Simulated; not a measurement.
Theory: DFT PBE, scalar-relativistic, plane waves, PAW. Settings: cutoff 420 eV, Γ-centred meshes spaced at most about 0.3 Å⁻¹, and about 0.25 Å⁻¹ or finer for metals (2π included), Gaussian smearing. No spin polarisation in the final relaxations.

Each of these unrelaxed guesses is relaxed in cell and atoms within its symmetry. A guess keeps its type if space group and coordination stay and the shape of the cell changes little (axis ratios within about 15 %, angles within 6°); the volume may change.

1. YLu2F

Space group P4/mmm (No. 123). a = 3.892 Å, b = 3.892 Å, c = 5.502 Å, α = 90.00°, β = 90.00°, γ = 90.00°
```tsv
atom	site	symmetry	x	y	z
Y	1d	4/mmm	0.5000	0.5000	0.5000
Lu	1b	4/mmm	0.0000	0.0000	0.5000
Lu	1c	4/mmm	0.5000	0.5000	0.0000
F	1a	4/mmm	0.0000	0.0000	0.0000
```

2. GaSe5

Space group F-43m (No. 216). a = 8.541 Å, b = 8.541 Å, c = 8.541 Å, α = 90.00°, β = 90.00°, γ = 90.00°
```
atom  site  symmetry       x       y       z
  Ga    4a      -43m  0.0000  0.0000  0.0000
  Se    4c      -43m  0.2500  0.2500  0.2500
  Se   16e       .3m  0.6250  0.1250  0.1250
```

3. B2P3

Space group P321 (No. 150). a = 3.719 Å, b = 3.719 Å, c = 5.791 Å, α = 90.00°, β = 90.00°, γ = 120.00°
```tsv
atom	site	symmetry	x	y	z
B	2d	3..	0.3333	0.6667	0.2500
P	3e	.2.	0.2500	0.2500	0.0000
```

4. Al5H

Space group P-62m (No. 189). a = 5.087 Å, b = 5.087 Å, c = 4.675 Å, α = 90.00°, β = 90.00°, γ = 120.00°
```csv
atom,site,symmetry,x,y,z
Al,2d,-6..,0.6667,0.3333,0.5000
Al,3f,m2m,0.3166,0.0000,0.0000
H,1b,-62m,0.0000,0.0000,0.5000
```

Question: Which keep their type?

Answer: Guesses 1, 2 and 4 keep their type.

```
guess  kept  start group  end group  V start (Å³/atom)  V end  b/a and c/a, end over start  nearest neighbours start  nearest neighbours end
    1   yes       P4/mmm     P4/mmm               20.8   26.3                   1.00, 1.05            F 6, Lu 6, Y 6          F 6, Lu 6, Y 6
    2   yes        F-43m      F-43m               26.0   22.6                   1.00, 1.00            Ga 16, Se 6/16          Ga 16, Se 6/16
    3    no         P321      P-62m               13.9   13.0                            -                  B 3, P 2                B 3, P 2
    4   yes        P-62m      P-62m               17.5   15.3                   1.00, 1.03               Al 12, H 12             Al 12, H 12
```

Neighbours count within 15 % of an atom's shortest distance; end groups are read at 0.02 Å (0.05 Å in metals).

In GaSe5 F-43m, B2P3 P-62m an odd number of electrons in the primitive cell allows no gap without spin; a larger cell or a magnetic state could open one. H stands nearly free of neighbours here, and without spin polarisation the energy of such atoms comes out too high. A magnetic state wasn't ruled out in cells without spin, among them GaSe5 F-43m, B2P3 P-62m. Cells relaxed within their symmetry can be saddle points.

In counts of neighbours, a slash parts the counts of unlike sites.

Timing: 4 of the runs behind this (PBE cell relaxation; inputs of 4 to 6 atoms) needed 70 s to 4.6 min of wall time each, on one thread of Arm Neoverse V1 or Arm Neoverse V2. Launch command: `dft run input.yaml --threads 1 --pin off --max-ram 2560MiB --backend cpu --events-out ev --progress --plain --runs-dir out`. The hosts were shared, and the program was a development build.
